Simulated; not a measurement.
# Equation of state of antimony, hcp

Theory: DFT, PBEsol, plane waves (420 eV) with PAW, scalar-relativistic. (PAW data from PBE, frozen cores regenerated.)

The cell is scaled uniformly from the relaxed one, with fractional coordinates and shape fixed. Energies are extrapolated to zero smearing, pressures are those at the given smearing. Magnetic state: spin not included.

```tsv
V (Å³/atom)	E − E₀ (meV/atom)	P (GPa)
22.956	103.6	11.83
24.000	43.4	7.06
25.043	10.8	3.28
26.087	0.1	0.25
27.130	7.0	-2.19
28.174	28.3	-4.17
29.217	61.1	-5.76
```

(1) Fit a third-order Birch-Murnaghan equation.

Answers

(1) V₀ = 26.16 Å³/atom, B₀ = 67 GPa, B₀′ = 4.4.

Cost: 7 timed runs behind this (PBEsol equation of state; inputs of 2 atoms) took 2 to 3.2 s of wall time each (median 2.7 s), on 2 threads (processor not recorded). The program was a development build.
